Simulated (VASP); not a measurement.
Set up this calculation in VASP 6.6.1, as the native input.

```yaml
Task: density of states
Functional: PBE
Potentials_or_basis: VASP PAW PBE potentials, release 64 (Mg, Se)
Cutoff: 520 eV
k_mesh: 7 × 7 × 2
Occupations: gaussian, width 0.03 eV
Spin: no spin polarisation
k_mesh_for_the_DOS: 11 × 11 × 3
Occupations_for_the_DOS: tetrahedron
Further_INCAR_settings: ALGO = Normal; EDIFF = 1e-07
```

The system is MgSe.

```
Mg Se
1.0
     3.88366    0.00000    0.00000
    -1.94183    3.36335    0.00000
     0.00000    0.00000   12.79674
Mg Se
4 4
Direct
  0.66667 0.33333 0.62390
  0.33333 0.66667 0.37610
  0.33333 0.66667 0.12390
  0.66667 0.33333 0.87610
  0.33333 0.66667 0.75000
  0.66667 0.33333 0.25000
  0.00000 0.00000 0.00000
  0.00000 0.00000 0.50000
```

The cell was built by a generator and needn't be a form met in nature.

One way to write it, as run:

POSCAR

```
MgSe                                    
1.0
    3.8836619478      0.0000000000      0.0000000000
   -1.9418309739      3.3633499050      0.0000000000
    0.0000000000      0.0000000000     12.7967429020
  Mg              Se            
     4     4
Direct
     0.6666666699999979    0.3333333300000021    0.6239034107833987
     0.3333333300000021    0.6666666699999979    0.3760965892166013
     0.3333333300000021    0.6666666699999979    0.1239034107833987
     0.6666666699999979    0.3333333300000021    0.8760965892166013
     0.3333333300000021    0.6666666699999979    0.7500000000000000
     0.6666666699999979    0.3333333300000021    0.2500000000000000
     0.0000000000000000    0.0000000000000000    0.0000000000000000
     0.0000000000000000    0.0000000000000000    0.5000000000000000
```

INCAR.step1

```
SYSTEM = MgSe
PREC = Accurate ; ENCUT = 520
EDIFF = 1E-7 ; ISMEAR = 0
SIGMA = 0.03 ; LREAL = .FALSE.
LASPH = .TRUE. ; NELM = 60
ALGO = Normal ; ISIF = 2
LWAVE = .FALSE. ; LCHARG = .TRUE.
GGA = PE ; KPAR = 2
```

KPOINTS.step1

```
Automatic mesh
0
G
  7 7 2
  0 0 0
```

INCAR.step2

```
SYSTEM = MgSe
PREC = Accurate ; ENCUT = 520
EDIFF = 1E-7 ; ISMEAR = -5
SIGMA = 0.03 ; LREAL = .FALSE.
LASPH = .TRUE. ; NELM = 60
ALGO = Normal ; ISIF = 2
LWAVE = .FALSE. ; LCHARG = .FALSE.
GGA = PE ; LORBIT = 11
KPAR = 2 ; NEDOS = 1001
ICHARG = 11
```

KPOINTS.step2

```
Automatic mesh
0
G
  11 11 3
  0 0 0
```

Potentials or basis: VASP PAW PBE potentials, release 64 (Mg, Se).

The run is started by

```sh
$ cat potpaw_PBE.64/Mg/POTCAR potpaw_PBE.64/Se/POTCAR > POTCAR
$ cp INCAR.step1 INCAR
$ cp KPOINTS.step1 KPOINTS
$ mpirun -np 2 vasp_std > vasp.out
$ cp INCAR.step2 INCAR
$ cp KPOINTS.step2 KPOINTS
$ mpirun -np 2 vasp_std > vasp.out
```

Results of the run:

The valence electrons inside the program's atomic spheres are Mg 0.29; Se 3.92, 3.94.

Wall time 61 s on 2 MPI ranks on Intel(R) Xeon(R) 6975P-C (Granite Rapids), on a shared host, peak memory 0.29 GiB a rank.
